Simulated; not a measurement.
Crystal: TiI2.

```
CELL_PARAMETERS angstrom
0.00000 3.66704 3.66704
3.66704 0.00000 3.66704
3.66704 3.66704 0.00000
ATOMIC_POSITIONS crystal
Ti 0.00000 0.00000 0.00000
I 0.25000 0.25000 0.25000
I 0.75000 0.75000 0.75000
```

The cell comes from a database or a generator and needn't be the stable form of this composition.

```yaml
Program: an electronic-structure code
Task: relaxation of cell and atoms
Functional: PBE
Potentials_or_basis: built-in PAW
Cutoff: "420 eV (not typed: the program's choice for these potentials)"
k_mesh: 6 × 6 × 6
Occupations: fermi-dirac, width 0.05 eV
Spin: no spin polarisation
```

At the start: volume 32.87 Å³/atom.

Task: Where does the relaxation end?

Result: It ends after 5 steps and the volume is 30.11 Å³/atom (-8.4 %); space group Fm-3m (No. 225, to 0.05 Å).

Step by step:
```
step  energy change (eV)  largest force (eV/Å)  volume (Å³)
   1              0.0000                0.0000        98.62
   2             -0.0784                0.0000        91.01
   3             -0.0791                0.0000        90.20
   4             -0.0791                0.0000        90.33
   5             -0.0782                0.0000        90.33
```

Final structure:
```yaml
crystal:
  lattice:
    - [0.00000, 3.56129, 3.56129]
    - [3.56129, 0.00000, 3.56129]
    - [3.56129, 3.56129, 0.00000]
  atoms:
    - { symbol: Ti, position: [0.00000, 0.00000, 0.00000] }
    - { symbol: I, position: [0.25000, 0.25000, 0.25000] }
    - { symbol: I, position: [0.75000, 0.75000, 0.75000] }
```

Caveat: the plane-wave basis is chosen anew once the cell has moved, so the energies of steps on either side of that aren't comparable.

Run time: the PBE cell relaxation behind this (3 atoms in its input) needed 7.1 s (wall time) on 2 threads of Arm Neoverse V2, with a peak memory of 0.39 GiB. The command was `dft run input.yaml --threads 2 --pin off --max-ram 5632MiB --backend cpu --events-out ev --progress --plain --runs-dir out`. The host was shared with other jobs. The program was a development build.
